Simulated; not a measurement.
# ThIr2 (element-swapped structure): how the settings move a single-point run

Aim: see which settings change the result for ThIr2 (element-swapped structure), by how much, and at what cost.

Program: an electronic-structure code. Level of theory: reference: DFT r2SCAN, plane waves, PAW, scalar-relativistic, no spin polarisation. These are calculated values, not measurements.

### Step 1. The system as given

It takes space group Fd-3m (No. 227, cubic). Conventional cell: a = 7.754 Å, b = 7.754 Å, c = 7.754 Å, α = 90.00°, β = 90.00°, γ = 90.00°. Ir (site symmetry -3m) has 6 Ir at 2.74 Å as nearest neighbours. Around Th (site symmetry -43m) lie 12 Ir at 3.21 Å and 4 Th at 3.36 Å.

Structure file:

```
Ir Th
1.0
     0.00000    3.87681    3.87681
     3.87681    0.00000    3.87681
     3.87681    3.87681    0.00000
Ir Th
4 2
Direct
  0.62500 0.62500 0.62500
  0.12500 0.62500 0.62500
  0.62500 0.62500 0.12500
  0.62500 0.12500 0.62500
  0.00000 0.00000 0.00000
  0.25000 0.25000 0.25000
```

### Step 2. Reference

Contents of input.yaml:

```yaml
crystal:
  lattice:
    - [0.0, 3.876809, 3.876809]
    - [3.876809, 0.0, 3.876809]
    - [3.876809, 3.876809, 0.0]
  atoms:
    - { symbol: Ir, position: [0.625, 0.625, 0.625] }
    - { symbol: Ir, position: [0.125, 0.625, 0.625] }
    - { symbol: Ir, position: [0.625, 0.625, 0.125] }
    - { symbol: Ir, position: [0.625, 0.125, 0.625] }
    - { symbol: Th, position: [0.0, 0.0, 0.0] }
    - { symbol: Th, position: [0.25, 0.25, 0.25] }
  symmetry: { tolerance: 0.0003 }
kpoints:
  mp_grid: { grid: [4, 4, 4], shift: [0, 0, 0] }
magnetization:
  spin_polarized: false
scf:
  occupations: { method: fermi_dirac }
hamiltonian:
  pseudopotentials: { kind: paw }
  xc: r2scan
basis:
  ecutwfc: 500
output:
  forces: true
  stress: true
  eigenvalues: true
```

Run with:

```sh
$ dft run input.yaml --threads 1 --pin off --max-ram 2560MiB --backend cpu --events-out ev --progress --plain --runs-dir out
```

Standard output, shortened:

```text
Warning: RAYON_NUM_THREADS=1 ignored (pool sized by the plan → 1); use --threads N
[...]
Pseudopotentials: kind: paw
Pseudopotential: Ir, paw, valence charge 17, recommended cutoff 500 eV (meta_gga), Ir.paw
Pseudopotential: Th, paw, valence charge 12, recommended cutoff 500 eV (meta_gga), Th.paw
Functional definition: r2SCAN
[...]
Crystal: 6 atoms, lattice volume = 116.534 Å³
Basis set: ecut = 500 eV, 2891 PW (Γ), exchange–correlation on 160×160×160 points (64 copies of the dense FFT grid, shifted against one another)
Bands: 56, of which v1, the nominal top of the filled ones, is band 46 counted from 1 (45 counted from 0)
Symmetry: 48 space group operations
Space group: Fd-3m (ITA 227), of the structure as read, at distance tolerance 1.5e-3 Å
k-points: 8 of 64
[...]
SCF iter   1: F=—  HF=-74289.176587 eV  |F-HF|=—  |Δ(HF+E_count)|=         —  Δρ=2.27e-2  dr2=1.67e0  dr2_τ=2.63e-1  ethr=1.77e-3  ⟨swp⟩=6.9  Hψ=1654  notcnv=0
[...]
SCF iter   9: F=-74289.187157 eV  HF=-74289.187157 eV  |F-HF|=2.60e-9  |Δ(HF+E_count)|=   1.29e-8  Δρ=1.10e-6  dr2=3.72e-9  dr2_τ=7.59e-11  ethr=1.09e-10  ⟨swp⟩=4.0  Hψ=1214  notcnv=0
[...]
SCF converged after 9 iterations
Free energy (F): -74289.187157 eV
[...]
E sigma→0 (E₀):  -74289.091002 eV
Entropy (-TS):   -0.192309 eV (-32.052 meV/atom)
Fermi energy:    20.855008 eV
[...]
--- Forces (eV/Å), atoms counted from 1 ---
  atom   1  Ir     0.00000000    -0.00000000    -0.00000000
  atom   2  Ir     0.00000000    -0.00000000     0.00000000
  atom   3  Ir     0.00000000    -0.00000000     0.00000000
  atom   4  Ir     0.00000000     0.00000000     0.00000000
  atom   5  Th    -0.00000000     0.00000000     0.00000000
  atom   6  Th    -0.00000000     0.00000000     0.00000000
[...]
--- Stress (GPa, compression-positive) ---
       -6.231082      -0.000000      -0.000000
       -0.000000      -6.231082      -0.000000
       -0.000000      -0.000000      -6.231082
  P = ⅓ Tr σ = -6.2311 GPa (-62.311 kbar)
--- Band table (eV; the first three rows and the last of 8) ---
[...]
```

It took 4.7 s on 1 thread of Intel Xeon 6975P-C (Granite Rapids), shared host; peak memory 0.75 GiB.

### Step 3. Changing settings: scf.algorithm direct_min

input.yaml, as its differences from that of step 2:

```diff
@@ -19,2 +19,3 @@
   occupations: { method: fermi_dirac }
+  algorithm: direct_min
 hamiltonian:
```

Run with:

```sh
$ dft run input.yaml --threads 1 --pin off --max-ram 2560MiB --backend cpu --events-out ev --progress --plain --runs-dir out
```

Standard output, shortened:

```text
Warning: RAYON_NUM_THREADS=1 ignored (pool sized by the plan → 1); use --threads N
[...]
[... 4 set-up lines as earlier in the session ...]
[...]
Crystal: 6 atoms, lattice volume = 116.534 Å³
Basis set: ecut = 500 eV, 2891 PW (Γ), exchange–correlation on 160×160×160 points (64 copies of the dense FFT grid, shifted against one another)
Bands: 56, of which v1, the nominal top of the filled ones, is band 46 counted from 1 (45 counted from 0)
[... 2 set-up lines as earlier in the session ...]
k-points: 8 of 64
[...]
SCF converged after 6 iterations
Stability not checked: this state was not tested for a lower state beside it, because a direct minimisation reached the state, and no test of it is asked (direct_minimisation; see scf.lower_state_search)
Free energy (F): -74289.187157 eV
[...]
E sigma→0 (E₀):  -74289.091002 eV
Entropy (-TS):   -0.192309 eV (-32.052 meV/atom)
Fermi energy:    20.855030 eV
[...]
--- Forces (eV/Å), atoms counted from 1 ---
  atom   1  Ir     0.00000000    -0.00000000     0.00000000
  atom   2  Ir     0.00000000    -0.00000000     0.00000000
  atom   3  Ir     0.00000000    -0.00000000    -0.00000000
  atom   4  Ir     0.00000000    -0.00000000    -0.00000000
  atom   5  Th    -0.00000000     0.00000000    -0.00000000
  atom   6  Th     0.00000000     0.00000000    -0.00000000
[...]
--- Stress (GPa, compression-positive) ---
       -6.231107       0.000000      -0.000000
        0.000000      -6.231107       0.000000
        0.000000      -0.000000      -6.231107
  P = ⅓ Tr σ = -6.2311 GPa (-62.311 kbar)
--- Band table (eV; the first three rows and the last of 8) ---
[...]
```

Run time: 15 s. Hardware: 1 thread of Intel Xeon 6975P-C (Granite Rapids), shared host; peak memory 0.76 GiB.

The changed solver doesn't alter the result here (within 0.5 meV/atom). Cost: 6 SCF cycles against 9, 15 s against 4.7 s.

### Step 4. Changing settings: mp_grid.grid [2, 2, 2], xc rpbe

input.yaml, as its differences from that of step 2:

```diff
@@ -14,3 +14,3 @@
 kpoints:
-  mp_grid: { grid: [4, 4, 4], shift: [0, 0, 0] }
+  mp_grid: { grid: [2, 2, 2], shift: [0, 0, 0] }
 magnetization:
@@ -21,3 +21,3 @@
   pseudopotentials: { kind: paw }
-  xc: r2scan
+  xc: rpbe
 basis:
```

Run with:

```sh
$ dft run input.yaml --threads 1 --pin off --max-ram 2560MiB --backend cpu --events-out ev --progress --plain --runs-dir out
```

Standard output, shortened:

```text
Warning: RAYON_NUM_THREADS=1 ignored (pool sized by the plan → 1); use --threads N
[...]
[... 1 set-up line as earlier in the session ...]
Pseudopotential: Ir, paw, valence charge 17, recommended cutoff 420 eV (normal), Ir.paw
Pseudopotential: Th, paw, valence charge 12, recommended cutoff 420 eV (normal), Th.paw
Functional definition: RPBE
[...]
Crystal: 6 atoms, lattice volume = 116.534 Å³
Basis set: ecut = 500 eV, 2891 PW (Γ), exchange–correlation on 80×80×80 points (8 copies of the dense FFT grid, shifted against one another)
Bands: 56, of which v1, the nominal top of the filled ones, is band 46 counted from 1 (45 counted from 0)
[... 2 set-up lines as earlier in the session ...]
k-points: 3 of 8
[...]
SCF iter   1: F=—  HF=-74303.699604 eV  |F-HF|=—  |Δ(HF+E_count)|=         —  Δρ=1.33e-2  dr2=2.37e-1  ethr=1.77e-3  ⟨swp⟩=5.3  Hψ=566  notcnv=0
[...]
SCF iter   7: F=-74303.659238 eV  HF=-74303.659238 eV  |F-HF|=3.01e-9  |Δ(HF+E_count)|=  9.31e-10  Δρ=3.10e-6  dr2=1.11e-8  ethr=1.09e-10  ⟨swp⟩=7.7  Hψ=677  notcnv=0
[...]
SCF converged after 7 iterations
Free energy (F): -74303.659238 eV
[...]
E sigma→0 (E₀):  -74303.511704 eV
Entropy (-TS):   -0.295069 eV (-49.178 meV/atom)
Fermi energy:    20.968295 eV
[...]
--- Forces (eV/Å), atoms counted from 1 ---
  atom   1  Ir     0.00000000     0.00000000    -0.00000000
  atom   2  Ir     0.00000000    -0.00000000    -0.00000000
  atom   3  Ir     0.00000000    -0.00000000    -0.00000000
  atom   4  Ir    -0.00000000     0.00000000     0.00000000
  atom   5  Th    -0.00000000     0.00000000     0.00000000
  atom   6  Th    -0.00000000     0.00000000     0.00000000
[...]
--- Stress (GPa, compression-positive) ---
       -2.078367       0.000000       0.000000
       -0.000000      -2.078367       0.000000
        0.000000      -0.000000      -2.078367
  P = ⅓ Tr σ = -2.0784 GPa (-20.784 kbar)
--- Band table (eV) ---
[...]
```

Run time: 1.1 s. Hardware: 1 thread of Intel Xeon 6975P-C (Granite Rapids), shared host; peak memory 0.43 GiB.

Total energies don't compare across a change of functional; the pressure goes from -6.2 to -2.1 GPa. The k-point mesh changed too. Cost: 7 SCF cycles against 9, 1.1 s against 4.7 s.

### Step 5. Changing settings: xc_grid 2

input.yaml, as its differences from that of step 2:

```diff
@@ -24,2 +24,3 @@
   ecutwfc: 500
+  xc_grid: 2
 output:
```

Run with:

```sh
$ dft run input.yaml --threads 1 --pin off --max-ram 2560MiB --backend cpu --events-out ev --progress --plain --runs-dir out
```

Standard output, shortened:

```text
Warning: RAYON_NUM_THREADS=1 ignored (pool sized by the plan → 1); use --threads N
[...]
[... 4 set-up lines as earlier in the session ...]
[...]
Crystal: 6 atoms, lattice volume = 116.534 Å³
Basis set: ecut = 500 eV, 2891 PW (Γ), exchange–correlation on 80×80×80 points (8 copies of the dense FFT grid, shifted against one another)
Bands: 56, of which v1, the nominal top of the filled ones, is band 46 counted from 1 (45 counted from 0)
[... 2 set-up lines as earlier in the session ...]
k-points: 8 of 64
[...]
SCF iter   1: F=—  HF=-74289.176587 eV  |F-HF|=—  |Δ(HF+E_count)|=         —  Δρ=2.27e-2  dr2=1.67e0  dr2_τ=2.63e-1  ethr=1.77e-3  ⟨swp⟩=6.9  Hψ=1654  notcnv=0
[...]
SCF iter   9: F=-74289.187158 eV  HF=-74289.187158 eV  |F-HF|=2.60e-9  |Δ(HF+E_count)|=   1.28e-8  Δρ=1.09e-6  dr2=3.64e-9  dr2_τ=7.43e-11  ethr=1.09e-10  ⟨swp⟩=4.0  Hψ=1209  notcnv=0
[...]
SCF converged after 9 iterations
Free energy (F): -74289.187158 eV
[...]
E sigma→0 (E₀):  -74289.091004 eV
Entropy (-TS):   -0.192309 eV (-32.051 meV/atom)
Fermi energy:    20.855011 eV
[...]
--- Forces (eV/Å), atoms counted from 1 ---
  atom   1  Ir     0.00000000    -0.00000000     0.00000000
  atom   2  Ir     0.00000000    -0.00000000     0.00000000
  atom   3  Ir     0.00000000    -0.00000000     0.00000000
  atom   4  Ir     0.00000000    -0.00000000    -0.00000000
  atom   5  Th    -0.00000000     0.00000000    -0.00000000
  atom   6  Th    -0.00000000    -0.00000000     0.00000000
[...]
--- Stress (GPa, compression-positive) ---
       -6.231028      -0.000000      -0.000000
       -0.000000      -6.231028      -0.000000
        0.000000      -0.000000      -6.231028
  P = ⅓ Tr σ = -6.2310 GPa (-62.310 kbar)
--- Band table (eV; the first three rows and the last of 8) ---
[...]
```

Wall time 4.1 s (1 thread of Intel Xeon 6975P-C (Granite Rapids), shared host); peak memory 0.52 GiB.

Changing the numerical grids hardly moves the energy: 0.0 meV/atom.

### Step 6. A further run, with the input changed

input.yaml, as its differences from that of step 2:

```diff
@@ -19,2 +19,3 @@
   occupations: { method: fermi_dirac }
+  max_iter: 50
 hamiltonian:
@@ -24,2 +25,3 @@
   ecutwfc: 500
+  ENCUT: 0.3
 output:
```

Run with:

```sh
$ dft run input.yaml --threads 1 --pin off --max-ram 2560MiB --backend cpu --events-out ev --progress --plain --runs-dir out
```

Standard output:

```text
Error: YAML parse error: error: line 26 column 3: unknown field `ENCUT`, expected one of ecutwfc, ecutrho_ratio, smooth_cutoff_half_width, xc_grid, low_memory, fft_grid_basis, precision, gaussian, splines
  --> <input>:26:3
   |
24 | basis:
25 |   ecutwfc: 500
26 |   ENCUT: 0.3
   |   ^ unknown field `ENCUT`, expected one of ecutwfc, ecutrho_ratio, smooth_cutoff_half_width, xc_grid, low_memory, fft_grid_basis, precision, gaussian, splines
27 | output:
28 |   forces: true
   |
```

Run time: 0.02 s. Hardware: 1 thread of Intel Xeon 6975P-C (Granite Rapids), shared host; peak memory 0.03 GiB.

### Step 7. Why it ended so

Nothing was computed: the input was turned down at the start. It says: «line 26 column 3: unknown field `ENCUT`, expected one of ecutwfc, ecutrho_ratio, smooth_cutoff_half_width, xc_grid, low_memory, ...»

Look at the input: basis.ENCUT is 0.3. A setting was typed under another program's name, or in the wrong section.

Remedy: delete basis.ENCUT.

### Step 8. Side by side

```tsv
run	ending	energy change	pressure (GPa)	gap (eV)	force (eV/Å)	cycles	time
reference	converged	0	-6.2	0.00	0.00	9	4.7 s
1: scf.algorithm direct_min	converged	0.0 meV/atom	-6.2	0.00	0.00	6	15 s
2: mp_grid.grid [2, 2, 2], xc rpbe	converged	not comparable	-2.1	0.00	0.00	7	1.1 s
3: xc_grid 2	converged	0.0 meV/atom	-6.2	0.00	0.00	9	4.1 s
4: ENCUT 0.3	refused	-	-	-	-	-	0.02 s
```

Residual by cycle in the longest SCF loop of each run; runs are numbered as in the table. The quantity is the density residual dr2, in eV.

```tsv
cycle	reference	run 1	run 2	run 3
1	1.67	1.61	0.237	1.67
2	0.0414	0.475	0.022	0.0414
3	0.0265	0.00268	0.00547	0.0265
4	0.0033	9.3e-6	1.1e-4	0.00329
5	5.5e-4	3.7e-7	4.8e-6	5.6e-4
6	3.7e-5	1.9e-8	3.2e-7	3.8e-5
7	7.5e-7	-	1.1e-8	7.4e-7
8	2.2e-7	-	-	2.2e-7
9	3.7e-9	-	-	3.6e-9
```

**Reading.** Of the converged runs whose energies compare with the reference's, none moves it noticeably. Of the variants the dearest is «scf.algorithm direct_min» (15 s), the cheapest «mp_grid.grid [2, 2, 2], xc rpbe» (1.1 s), on a shared host. 1 of the 4 altered inputs did not end normally.

Caveats on the reference run: it is run without spin, though an odd electron count or open d shells could carry moments; its mesh is coarse for a cell with so small a gap or none; the structure is made up and not relaxed.
